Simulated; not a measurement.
Input for the program (plane-wave DFT, PAW):

```yaml
crystal:
  lattice:
    - [15.0, 0.0, 0.0]
    - [0.0, 15.5, 0.0]
    - [0.0, 0.0, 16.0]
  atoms:
    - { symbol: Zr, position: [0.5014835211, 0.4989027168, 0.4630925077], spin: 1.0 }
    - { symbol: Cl, position: [0.6451056131, 0.5008087349, 0.5111100075] }
    - { symbol: Cl, position: [0.4280348877, 0.6220921066, 0.5143857298] }
    - { symbol: Cl, position: [0.4253759782, 0.3781964417, 0.511411755] }
  symmetry: { detect: false }
basis:
  ecutwfc: 420
kpoints:
  mp_grid: { grid: [1, 1, 1] }
hamiltonian:
  xc: pbesol
scf:
  occupations: { method: gaussian, width: 0.005 }
output:
  forces: true
  eigenvalues: true
  populations: true
magnetization:
  spin_polarized: true
relax:
  adjacent_minimum: "off"
  f_tol: 0.01
  max_steps: 80
```

It can be run as
```bash
dft run input.yaml --threads 1 --pin off --backend cpu --events-out ev --progress --plain --runs-dir out  # memory cap (--max-ram) not shown
```

These are results of DFT PBEsol, scalar-relativistic, plane waves, PAW, not measurements.

From the run's log, abridged:

```
Pseudopotentials: kind: paw
Pseudopotential: Zr, paw, valence charge 12, recommended cutoff 420 eV (normal)
Pseudopotential: Cl, paw, valence charge 7, recommended cutoff 420 eV (normal)
Functional definition: PBEsol
Crystal: 4 atoms, lattice volume = 3720.000 Å³
Basis set: ecut = 420 eV, 72689 PW (Γ), exchange–correlation on 216×216×216 points (8 copies of the dense FFT grid, shifted against one another)
Bands: 21, of which v1, the nominal top of the filled ones, is band 17 counted from 1 (16 counted from 0)
Symmetry: 1 space group operations
k-points: 1
Initial density: superposition of atomic densities (neutral atoms: chi_scale 0, normalization atom)
Starting moments: Σ|m| = 1 μB on 1 of 4 sites
Initial wavefunctions: pseudopotential atomic-orbital guess
Functional: x = pbesol(κ = 0.804, μ = 0.12345679), c = pbesol(β = 0.046)
SCF iter   1: F=—  HF=-7316.282838 eV  |F-HF|=—  |Δ(HF+E_count)|=         —  Δρ=4.23e-3 (↑4.23e-3 ↓3.45e-3) dr2=3.08e0  dr2_m=1.02e-1  M=1.000 μB ∫|m|=1.100 μB  β_m=0.30  ethr=3.10e-3  ⟨swp⟩=7.0  Hψ=236  notcnv=0
Mixer restart at iter 1: flushing history
spin=Collinear: Resta preconditioning applied to the charge; magnetization (m = ρ↑ − ρ↓) channel mixes plain (no charge-response kernel on spin).
SCF iter   2: F=—  HF=-7315.502886 eV  |F-HF|=—  |Δ(HF+E_count)|=   7.80e-1  Δρ=2.51e-3 (↑2.51e-3 ↓1.92e-3) dr2=5.40e-1  dr2_m=5.58e-2  M=1.000 μB ∫|m|=1.126 μB  β_m=0.39  ethr=3.10e-3  ⟨swp⟩=3.0  Hψ=93  notcnv=0  defer=1
SCF iter   3: F=—  HF=-7315.515647 eV  |F-HF|=—  |Δ(HF+E_count)|=   1.28e-2  Δρ=1.18e-3 (↑1.18e-3 ↓8.26e-4) dr2=6.15e-2  dr2_m=1.52e-2  M=1.000 μB ∫|m|=1.131 μB  β_m=0.47  ethr=1.64e-3  ⟨swp⟩=2.0  Hψ=77  notcnv=0  defer=1
SCF iter   4: F=—  HF=-7315.558420 eV  |F-HF|=—  |Δ(HF+E_count)|=         —  Δρ=4.61e-4 (↑4.61e-4 ↓3.83e-4) dr2=1.29e-2  dr2_m=2.79e-3  M=1.000 μB ∫|m|=1.101 μB  β_m=0.47  ethr=1.86e-4  ⟨swp⟩=3.0  Hψ=82  notcnv=0  defer=1
SCF iter   5: F=—  HF=-7315.567606 eV  |F-HF|=—  |Δ(HF+E_count)|=   9.19e-3  Δρ=1.57e-4 (↑1.57e-4 ↓1.22e-4) dr2=8.68e-4  dr2_m=4.19e-4  M=1.000 μB ∫|m|=1.095 μB  β_m=0.59  ethr=3.91e-5  ⟨swp⟩=2.5  Hψ=78  notcnv=0  defer=1
SCF iter   6: F=—  HF=-7315.568916 eV  |F-HF|=—  |Δ(HF+E_count)|=   1.31e-3  Δρ=3.65e-5 (↑2.71e-5 ↓3.65e-5) dr2=1.39e-4  dr2_m=1.82e-5  M=1.000 μB ∫|m|=1.089 μB  β_m=0.57  ethr=2.63e-6  ⟨swp⟩=3.5  Hψ=84  notcnv=0  defer=1
SCF iter   7: F=—  HF=-7315.568946 eV  |F-HF|=—  |Δ(HF+E_count)|=   2.97e-5  Δρ=1.64e-5 (↑1.64e-5 ↓1.10e-5) dr2=1.45e-5  dr2_m=3.29e-6  M=1.000 μB ∫|m|=1.087 μB  β_m=0.62  ethr=4.22e-7  ⟨swp⟩=2.0  Hψ=75  notcnv=0  defer=1
SCF iter   8: F=—  HF=-7315.568963 eV  |F-HF|=—  |Δ(HF+E_count)|=   1.76e-5  Δρ=4.35e-6 (↑4.35e-6 ↓3.88e-6) dr2=3.28e-7  dr2_m=4.75e-7  M=1.000 μB ∫|m|=1.085 μB  β_m=0.72  ethr=4.40e-8  ⟨swp⟩=2.5  Hψ=80  notcnv=0  defer=1
SCF iter   9: F=—  HF=-7315.568965 eV  |F-HF|=—  |Δ(HF+E_count)|=   1.67e-6  Δρ=1.51e-6 (↑1.51e-6 ↓1.42e-6) dr2=3.44e-7  dr2_m=3.50e-8  M=1.000 μB ∫|m|=1.085 μB  β_m=0.61  ethr=9.94e-10  ⟨swp⟩=2.0  Hψ=73  notcnv=0  defer=1
SCF iter  10: F=-7315.568965 eV  HF=-7315.568965 eV  |F-HF|=3.78e-9  |Δ(HF+E_count)|=   3.90e-8  Δρ=5.35e-7 (↑5.35e-7 ↓4.24e-7) dr2=8.20e-9  dr2_m=6.33e-9  M=1.000 μB ∫|m|=1.085 μB  ethr=9.94e-10  ⟨swp⟩=5.0  Hψ=135  notcnv=0
SCF 1 converged in 10 iterations: F = -7315.568965 eV  dr2 = 8.20e-9
relax step   1: F+E_penalty+E_count = -7315.56896478 eV  Δ(F+E_penalty+E_count) = +0.000e0 eV  max|allowed force component| = 8.602e-1 eV/Å  Δτ_max = 0.0000 Å  (10 SCF iters, dr2 threshold 2.50e-6 eV, accepted)
Initial density: handed on by an earlier stage of this run
Starting moments: Σ|m| = 1 μB on 1 of 4 sites; this step starts from the density that it was given
Initial wavefunctions: those handed on with the density
SCF iter   1: F=—  HF=-7315.616889 eV  |F-HF|=—  |Δ(HF+E_count)|=         —  Δρ=1.94e-3 (↑1.94e-3 ↓1.05e-3) dr2=9.73e-2  dr2_m=4.89e-2  M=1.000 μB ∫|m|=1.096 μB  β_m=0.30  ethr=2.96e-4  ⟨swp⟩=1.0  Hψ=218  notcnv=0  defer=1
spin=Collinear: Resta preconditioning applied to the charge; magnetization (m = ρ↑ − ρ↓) channel mixes plain (no charge-response kernel on spin).
SCF iter   2: F=—  HF=-7315.649473 eV  |F-HF|=—  |Δ(HF+E_count)|=   3.26e-2  Δρ=1.38e-3 (↑1.38e-3 ↓8.11e-4) dr2=2.69e-2  dr2_m=2.75e-2  M=1.000 μB ∫|m|=1.098 μB  β_m=0.50  ethr=2.95e-4  ⟨swp⟩=2.0  Hψ=64  notcnv=0  defer=1
SCF iter   3: F=—  HF=-7315.700849 eV  |F-HF|=—  |Δ(HF+E_count)|=   5.14e-2  Δρ=4.48e-4 (↑4.48e-4 ↓2.62e-4) dr2=3.07e-3  dr2_m=3.22e-3  M=1.000 μB ∫|m|=1.103 μB  β_m=0.57  ethr=8.16e-5  ⟨swp⟩=3.5  Hψ=86  notcnv=0  defer=1
SCF iter   4: F=—  HF=-7315.709709 eV  |F-HF|=—  |Δ(HF+E_count)|=   8.86e-3  Δρ=8.11e-5 (↑8.11e-5 ↓5.29e-5) dr2=5.70e-4  dr2_m=8.81e-5  M=1.000 μB ∫|m|=1.106 μB  β_m=0.56  ethr=9.31e-6  ⟨swp⟩=4.0  Hψ=97  notcnv=0  defer=1
SCF iter   5: F=—  HF=-7315.709754 eV  |F-HF|=—  |Δ(HF+E_count)|=   4.47e-5  Δρ=2.58e-5 (↑2.58e-5 ↓1.59e-5) dr2=5.52e-5  dr2_m=6.55e-6  M=1.000 μB ∫|m|=1.107 μB  β_m=0.58  ethr=1.73e-6  ⟨swp⟩=4.5  Hψ=82  notcnv=0  defer=2
SCF iter   6: F=-7315.709778 eV  HF=-7315.709779 eV  |F-HF|=7.73e-7  |Δ(HF+E_count)|=   2.47e-5  Δρ=8.86e-6 (↑8.86e-6 ↓5.79e-6) dr2=9.42e-6  dr2_m=5.35e-7  M=1.000 μB ∫|m|=1.107 μB  β_m=0.62  ethr=1.40e-7  ⟨swp⟩=6.5  Hψ=198  notcnv=0
SCF iter   7: F=-7315.709782 eV  HF=-7315.709782 eV  |F-HF|=4.11e-7  |Δ(HF+E_count)|=   3.52e-6  Δρ=2.57e-6 (↑2.57e-6 ↓1.82e-6) dr2=3.42e-7  dr2_m=8.14e-8  M=1.000 μB ∫|m|=1.108 μB  ethr=2.85e-8  ⟨swp⟩=3.5  Hψ=158  notcnv=0
SCF 2 converged in 7 iterations: F = -7315.709782 eV  dr2 = 3.42e-7
relax step   2: F+E_penalty+E_count = -7315.70978244 eV  Δ(F+E_penalty+E_count) = -1.408e-1 eV  max|allowed force component| = 4.426e-1 eV/Å  Δτ_max = 0.1601 Å  (7 SCF iters, dr2 threshold 4.62e-5 eV, accepted)
SCF iter   1: F=—  HF=-7315.643393 eV  |F-HF|=—  |Δ(HF+E_count)|=         —  Δρ=2.39e-3 (↑2.39e-3 ↓1.31e-3) dr2=1.36e-1  dr2_m=7.71e-2  M=1.000 μB ∫|m|=1.124 μB  β_m=0.30  ethr=4.19e-4  ⟨swp⟩=1.5  Hψ=217  notcnv=0  defer=1
spin=Collinear: Resta preconditioning applied to the charge; magnetization (m = ρ↑ − ρ↓) channel mixes plain (no charge-response kernel on spin).
SCF iter   2: F=—  HF=-7315.691057 eV  |F-HF|=—  |Δ(HF+E_count)|=   4.77e-2  Δρ=1.71e-3 (↑1.71e-3 ↓1.01e-3) dr2=3.39e-2  dr2_m=4.35e-2  M=1.000 μB ∫|m|=1.129 μB  β_m=0.48  ethr=4.12e-4  ⟨swp⟩=2.0  Hψ=64  notcnv=0  defer=1
SCF iter   3: F=—  HF=-7315.767168 eV  |F-HF|=—  |Δ(HF+E_count)|=         —  Δρ=6.52e-4 (↑6.52e-4 ↓3.93e-4) dr2=9.54e-3  dr2_m=6.77e-3  M=1.000 μB ∫|m|=1.130 μB  β_m=0.48  ethr=1.03e-4  ⟨swp⟩=3.5  Hψ=87  notcnv=0  defer=1
Mixer restart at iter 3: flushing history
SCF iter   4: F=—  HF=-7315.780240 eV  |F-HF|=—  |Δ(HF+E_count)|=         —  Δρ=3.83e-4 (↑3.83e-4 ↓2.28e-4) dr2=3.29e-3  dr2_m=2.38e-3  M=1.000 μB ∫|m|=1.135 μB  β_m=0.48  ethr=2.89e-5  ⟨swp⟩=3.5  Hψ=82  notcnv=0  defer=1
Mixer restart at iter 4: flushing history
SCF iter   5: F=—  HF=-7315.784409 eV  |F-HF|=—  |Δ(HF+E_count)|=   4.17e-3  Δρ=2.12e-4 (↑2.12e-4 ↓1.25e-4) dr2=9.33e-4  dr2_m=7.53e-4  M=1.000 μB ∫|m|=1.133 μB  β_m=0.54  ethr=9.98e-6  ⟨swp⟩=3.5  Hψ=94  notcnv=0  defer=1
SCF iter   6: F=—  HF=-7315.785710 eV  |F-HF|=—  |Δ(HF+E_count)|=   1.30e-3  Δρ=1.17e-4 (↑1.17e-4 ↓6.77e-5) dr2=4.01e-4  dr2_m=2.25e-4  M=1.000 μB ∫|m|=1.135 μB  β_m=0.62  ethr=2.83e-6  ⟨swp⟩=3.5  Hψ=86  notcnv=0  defer=1
SCF iter   7: F=—  HF=-7315.786152 eV  |F-HF|=—  |Δ(HF+E_count)|=   4.42e-4  Δρ=6.73e-6 (↑6.73e-6 ↓4.96e-6) dr2=2.87e-6  dr2_m=3.21e-7  M=1.000 μB ∫|m|=1.136 μB  β_m=0.81  ethr=1.22e-6  ⟨swp⟩=3.5  Hψ=89  notcnv=0  defer=1
SCF iter   8: F=-7315.786153 eV  HF=-7315.786154 eV  |F-HF|=1.00e-6  |Δ(HF+E_count)|=   1.70e-6  Δρ=1.96e-6 (↑1.96e-6 ↓1.67e-6) dr2=1.24e-6  dr2_m=1.15e-8  M=1.000 μB ∫|m|=1.137 μB  ethr=8.71e-9  ⟨swp⟩=5.5  Hψ=182  notcnv=0
SCF 3 converged in 8 iterations: F = -7315.786153 eV  dr2 = 1.24e-6
relax step   3: F+E_penalty+E_count = -7315.78615283 eV  Δ(F+E_penalty+E_count) = -7.637e-2 eV  max|allowed force component| = 1.909e-1 eV/Å  Δτ_max = 0.2000 Å  (8 SCF iters, dr2 threshold 1.22e-5 eV, accepted)
SCF iter   1: F=—  HF=-7315.663051 eV  |F-HF|=—  |Δ(HF+E_count)|=         —  Δρ=2.37e-3 (↑2.37e-3 ↓1.30e-3) dr2=9.82e-2  dr2_m=7.83e-2  M=1.000 μB ∫|m|=1.148 μB  β_m=0.30  ethr=2.99e-4  ⟨swp⟩=1.0  Hψ=215  notcnv=0  defer=1
spin=Collinear: Resta preconditioning applied to the charge; magnetization (m = ρ↑ − ρ↓) channel mixes plain (no charge-response kernel on spin).
SCF iter   2: F=—  HF=-7315.722877 eV  |F-HF|=—  |Δ(HF+E_count)|=   5.98e-2  Δρ=1.71e-3 (↑1.71e-3 ↓1.00e-3) dr2=3.22e-2  dr2_m=4.36e-2  M=1.000 μB ∫|m|=1.148 μB  β_m=0.56  ethr=2.98e-4  ⟨swp⟩=2.0  Hψ=64  notcnv=0  defer=1
SCF iter   3: F=—  HF=-7315.807781 eV  |F-HF|=—  |Δ(HF+E_count)|=   8.49e-2  Δρ=3.92e-4 (↑3.92e-4 ↓2.01e-4) dr2=2.61e-3  dr2_m=2.43e-3  M=1.000 μB ∫|m|=1.148 μB  β_m=0.59  ethr=9.77e-5  ⟨swp⟩=4.0  Hψ=90  notcnv=0  defer=1
SCF iter   4: F=—  HF=-7315.809900 eV  |F-HF|=—  |Δ(HF+E_count)|=   2.12e-3  Δρ=5.99e-5 (↑5.99e-5 ↓3.34e-5) dr2=2.84e-4  dr2_m=4.56e-5  M=1.000 μB ∫|m|=1.148 μB  β_m=0.64  ethr=7.90e-6  ⟨swp⟩=3.5  Hψ=91  notcnv=0  defer=1
SCF iter   5: F=—  HF=-7315.809928 eV  |F-HF|=—  |Δ(HF+E_count)|=   2.82e-5  Δρ=1.20e-5 (↑1.20e-5 ↓9.33e-6) dr2=1.67e-5  dr2_m=1.13e-6  M=1.000 μB ∫|m|=1.149 μB  β_m=0.66  ethr=8.61e-7  ⟨swp⟩=3.0  Hψ=80  notcnv=0  defer=1
SCF iter   6: F=-7315.809930 eV  HF=-7315.809931 eV  |F-HF|=1.89e-6  |Δ(HF+E_count)|=   3.51e-6  Δρ=3.99e-6 (↑3.99e-6 ↓3.56e-6) dr2=2.96e-6  dr2_m=5.02e-8  M=1.000 μB ∫|m|=1.149 μB  β_m=0.60  ethr=2.05e-8  ⟨swp⟩=7.5  Hψ=206  notcnv=0
SCF iter   7: F=-7315.809931 eV  HF=-7315.809931 eV  |F-HF|=3.02e-8  |Δ(HF+E_count)|=   3.51e-7  Δρ=1.52e-6 (↑1.52e-6 ↓1.28e-6) dr2=2.45e-7  dr2_m=1.56e-8  M=1.000 μB ∫|m|=1.149 μB  ethr=8.96e-9  ⟨swp⟩=3.0  Hψ=138  notcnv=0
SCF 4 converged in 7 iterations: F = -7315.809931 eV  dr2 = 2.45e-7
relax step   4: F+E_penalty+E_count = -7315.80993101 eV  Δ(F+E_penalty+E_count) = -2.378e-2 eV  max|allowed force component| = 3.553e-2 eV/Å  Δτ_max = 0.1999 Å  (7 SCF iters, dr2 threshold 6.77e-6 eV, accepted)
SCF iter   1: F=—  HF=-7315.806978 eV  |F-HF|=—  |Δ(HF+E_count)|=         —  Δρ=3.78e-4 (↑3.78e-4 ↓2.04e-4) dr2=2.35e-3  dr2_m=1.94e-3  M=1.000 μB ∫|m|=1.149 μB  β_m=0.65  ethr=6.53e-5  ⟨swp⟩=3.0  Hψ=128  notcnv=0  defer=1
spin=Collinear: Resta preconditioning applied to the charge; magnetization (m = ρ↑ − ρ↓) channel mixes plain (no charge-response kernel on spin).
SCF iter   2: F=—  HF=-7315.810000 eV  |F-HF|=—  |Δ(HF+E_count)|=   3.02e-3  Δρ=1.55e-4 (↑1.55e-4 ↓1.03e-4) dr2=4.56e-4  dr2_m=4.02e-4  M=1.000 μB ∫|m|=1.149 μB  β_m=0.57  ethr=7.11e-6  ⟨swp⟩=2.5  Hψ=97  notcnv=0  defer=1
SCF iter   3: F=—  HF=-7315.810384 eV  |F-HF|=—  |Δ(HF+E_count)|=   3.84e-4  Δρ=7.25e-5 (↑7.25e-5 ↓3.76e-5) dr2=6.34e-5  dr2_m=8.37e-5  M=1.000 μB ∫|m|=1.149 μB  β_m=0.65  ethr=1.38e-6  ⟨swp⟩=3.0  Hψ=88  notcnv=0  defer=1
SCF iter   4: F=—  HF=-7315.810509 eV  |F-HF|=—  |Δ(HF+E_count)|=   1.25e-4  Δρ=8.87e-6 (↑8.87e-6 ↓5.26e-6) dr2=7.70e-6  dr2_m=9.32e-7  M=1.000 μB ∫|m|=1.149 μB  β_m=0.68  ethr=1.92e-7  ⟨swp⟩=2.5  Hψ=84  notcnv=0  defer=1
SCF iter   5: F=—  HF=-7315.810509 eV  |F-HF|=—  |Δ(HF+E_count)|=   3.07e-7  Δρ=1.45e-6 (↑1.45e-6 ↓1.28e-6) dr2=2.64e-7  dr2_m=1.46e-8  M=1.000 μB ∫|m|=1.149 μB  β_m=0.68  ethr=2.33e-8  ⟨swp⟩=2.0  Hψ=65  notcnv=0  defer=1
SCF iter   6: F=-7315.810509 eV  HF=-7315.810509 eV  |F-HF|=1.43e-8  |Δ(HF+E_count)|=   4.46e-9  Δρ=4.42e-7 (↑4.42e-7 ↓3.59e-7) dr2=2.87e-8  dr2_m=9.32e-10  M=1.000 μB ∫|m|=1.149 μB  β_m=0.67  ethr=3.03e-10  ⟨swp⟩=5.0  Hψ=178  notcnv=0
SCF iter   7: F=-7315.810509 eV  HF=-7315.810509 eV  |F-HF|=6.01e-9  |Δ(HF+E_count)|=   1.26e-9  Δρ=2.15e-7 (↑2.15e-7 ↓1.84e-7) dr2=8.99e-9  dr2_m=1.96e-10  M=1.000 μB ∫|m|=1.149 μB  ethr=8.68e-11  ⟨swp⟩=2.0  Hψ=133  notcnv=0
SCF 5 converged in 7 iterations: F = -7315.810509 eV  dr2 = 8.99e-9
relax step   5: F+E_penalty+E_count = -7315.81050855 eV  Δ(F+E_penalty+E_count) = -5.775e-4 eV  max|allowed force component| = 6.179e-3 eV/Å  Δτ_max = 0.0296 Å  (7 SCF iters, accepted)
SCF converged after 7 iterations
Magnetization: 1.0000 μB (17.0000 up, 16.0000 down)
Absolute magnetization: 1.1503 μB (∫|ρ↑−ρ↓|, with the PAW one-centre terms)
Spin contamination: 0.0036 ħ² per cell (⟨S²⟩ above its minimum at these occupations)
Per-site moments (μB) at R_I (Å): [(0.36217880, 0.95498280), (-0.01837437, 0.95499678), (-0.01837836, 0.95500056), (-0.01837902, 0.95498280)]
Free energy (F): -7315.810509 eV
Harris-Foulkes:  -7315.810509 eV  (|F-HF|=6.01e-9)
Internal energy: -7315.810509 eV  (E = F + TS)
E sigma→0 (E₀):  -7315.810509 eV
Fermi energy:    -3.957863 eV
--- Per-component energies (eV) ---
  E_band       = -585.211177
  E_kinetic    = 812.140127
  E_local      = -6438.557915  (includes V_loc(G=0)·N_el)
  E_nonlocal   = 168.519603
  E_hartree    = 2747.560029
  E_xc         = -474.828096
  E_vxc        = -549.413178  (∫ρ·V_xc dr)
  E_paw        = -4825.203512  (= ΣΔE_a)
  E_vpaw       = -73.019465  (= ΣTr[D̂ρ^β])
  E_aug_tail   = 0.000307  (compensation charges beyond the density's cutoff)
  E_ewald      = 694.157933
  E_core_change = 0.401017  (= ΣΔE_core)
  E_smearing   =  0.000000  (= −TS)
--- Forces (eV/Å), atoms counted from 1 ---
  atom   1  Zr    -0.00047549     0.00033601     0.00293687
  atom   2  Cl     0.00617846     0.00000220    -0.00101024
  atom   3  Cl    -0.00272851     0.00477167    -0.00089774
  atom   4  Cl    -0.00297647    -0.00506797    -0.00100949
--- Band table (eV) ---
  k-point 0 ↑: bands = ["-54.6605", "-32.8903", "-32.8903", "-32.7108", "-20.2981", "-20.0167", "-20.0162", "-9.5206", "-9.2128", "-9.2125", "-8.5028", "-8.5025", "-8.2585", "-8.2583", "-8.2310", "-7.9619", "-4.5971", "-3.3186", "-3.3185", "-2.2155", "-2.2153"]
  k-point 0 ↓: bands = ["-54.3222", "-32.6154", "-32.6153", "-32.0598", "-20.3127", "-20.0316", "-20.0311", "-9.4821", "-9.1779", "-9.1776", "-8.4627", "-8.4623", "-8.2616", "-8.2614", "-8.2212", "-7.9754", "-3.0205", "-2.8864", "-2.8863", "-2.0487", "-2.0485"]
--- Relaxed structure (5 steps of the walk, 5 accepted, 0 SCFs on fresh bases) ---
  F+E_penalty+E_count = -7315.81050855 eV   max|allowed force component| = 6.179e-3 eV/Å
  atoms:
    - { symbol: Zr, position: [0.49999469, 0.50000379, 0.49968791] }
    - { symbol: Cl, position: [0.65433569, 0.49945013, 0.49920694] }
    - { symbol: Cl, position: [0.42333106, 0.62961993, 0.50190209] }
    - { symbol: Cl, position: [0.42233855, 0.37092612, 0.49920305] }
--- Löwdin populations: 4 sites ---
  site symbol q [e]    m [muB]
     0     Zr     11.0753     1.0607
     1     Cl      7.2635    -0.0239
     2     Cl      7.2635    -0.0239
     3     Cl      7.2634    -0.0239
  spilling = 0.004069 (of n_electrons = 33.000000)
```

The relaxation met its thresholds.

Time and hardware: the PBEsol relaxation behind this (4 atoms in its input) took 1.9 min of wall time on one thread (processor not recorded). The program was a development build.
